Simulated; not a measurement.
# How an unstable Al2C structure lowers its energy

These are results of DFT PBE, scalar-relativistic, plane waves, PAW, not measurements. Settings: cutoff 420 eV, Γ-centred meshes no coarser than 0.19 Å⁻¹ for metals and 0.3 Å⁻¹ for insulators (2π included), Gaussian smearing.

The start was the AlB2 type (P6/mmm, No. 191), relaxed within its symmetry. A cell of 6 atoms (2 times the primitive one) was then disturbed at random, relaxed without symmetry and relaxed once more on a fine mesh. For metals, differences of a few meV/atom aren't resolved. No dispersion correction is applied, so the spacing between layers, chains or molecules is poorly fixed, and with it the volume and density.

Before:

```cif
data_structure
_symmetry_space_group_name_H-M 'P6/mmm'
_symmetry_Int_Tables_number 191
_cell_length_a 4.3504
_cell_length_b 4.3504
_cell_length_c 2.6417
_cell_angle_alpha 90.000
_cell_angle_beta 90.000
_cell_angle_gamma 120.000
_cell_volume 43.30
loop_
_atom_site_label
_atom_site_type_symbol
_atom_site_symmetry_multiplicity
_atom_site_Wyckoff_symbol
_atom_site_fract_x
_atom_site_fract_y
_atom_site_fract_z
_atom_site_occupancy
Al1 Al 2 d 0.33333 0.66667 0.50000 1
C1 C 1 a 0.00000 0.00000 0.00000 1
```

After:

```
Al C
1.0
     3.06080    0.00000    0.00000
     0.00000    3.06080    0.00000
     0.00000    0.00000    7.72943
Al C
4 2
Direct
  0.50000 0.00000 0.60077
  0.50000 0.00000 0.12007
  0.00000 0.50000 0.39922
  0.00000 0.50000 0.87993
  0.50000 0.00000 0.84993
  0.00000 0.50000 0.15007
```

Question: Is this a distortion of the same structure or a reconstruction, and what lowers the energy?

Answer: A reconstruction, from P6/mmm (No. 191) to P4/nmm (No. 129). Each Al has on average 12 Al contacts in place of 5, longer on average (2.56 → 2.96 Å); Al–C bonds form, at 1.93 Å.

Question: What does it gain?

Answer: 1640 meV/atom, with the volume going from 14.43 to 12.07 Å³/atom. Against the elements the energy goes from 1.77 to 0.13 eV/atom, so the compound stays hypothetical.

Cost: 4 runs of about 13 core-minutes in all, on Arm Neoverse N1 (shared hosts).